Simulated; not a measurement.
The calculation used an electronic-structure code, DFT PBE, scalar-relativistic, plane waves, PAW. All cells share a 420 eV cutoff and Γ-centred k meshes spaced at most about 0.3 Å⁻¹ (about 0.25 or finer for metals, 2π included). No spin polarisation in the final relaxations.

These are static total energies at zero pressure.

Two forms of VMoN₂ were relaxed alike.

A.

Space group P4mm (No. 99). a = 5.302 Å, b = 5.302 Å, c = 4.600 Å, α = 90.00°, β = 90.00°, γ = 90.00°
```tsv
atom	site	symmetry	x	y	z
V	1b	4mm	0.5000	0.5000	0.7166
V	1b	4mm	0.5000	0.5000	0.2264
Mo	2c	2mm.	0.0000	0.5000	0.5904
N	4d	..m	0.2692	0.2692	0.4690
```

B.

Space group P4/mmm (No. 123). a = 3.794 Å, b = 3.794 Å, c = 2.743 Å, α = 90.00°, β = 90.00°, γ = 90.00°
```
atom  site  symmetry       x       y       z
   V    1a     4/mmm  0.0000  0.0000  0.0000
  Mo    1d     4/mmm  0.5000  0.5000  0.5000
   N    2f      mmm.  0.5000  0.0000  0.0000
```

**Question.** Which form is favoured at zero pressure, and by what margin per atom?

**Answer.** B is lower, by 0.46 eV/atom. A has space group P4mm (No. 99), 16.2 Å³/atom and no gap on its mesh; B has space group P4/mmm (No. 123), 9.9 Å³/atom and no gap. Counting N atoms around Mo and V (those within 1.25 times the shortest such distance or 1.15 times the sum of covalent radii, 1.27 where that leaves under three), A has V 4, Mo 4 and B has V 4, Mo 8. The denser one is the lower, and pressure would at first widen the difference. Both come from invented guesses. A third cell relaxed alike, in P4mm, lies 0.36 eV/atom below the lower of the two.

Trial moments died out on the coarse mesh in P4mm and P4/mmm; another magnetic start might hold. Cells relaxed within their symmetry can be saddle points.

Wall time of the runs with 4 to 8 atoms in the input, where recorded: PBE single point (2 runs), 17 to 90 s each; PBE cell relaxation (3 runs), 2.8 to 8.3 min each. They ran on one thread of Intel Xeon at 2.5 GHz (Skylake/Cascade Lake). Launch command: `dft run input.yaml --threads 1 --pin off --max-ram 2560MiB --backend cpu --events-out ev --progress --plain --runs-dir out`. Each time covers all that its run computed. The hosts were shared, and the program was a development build.
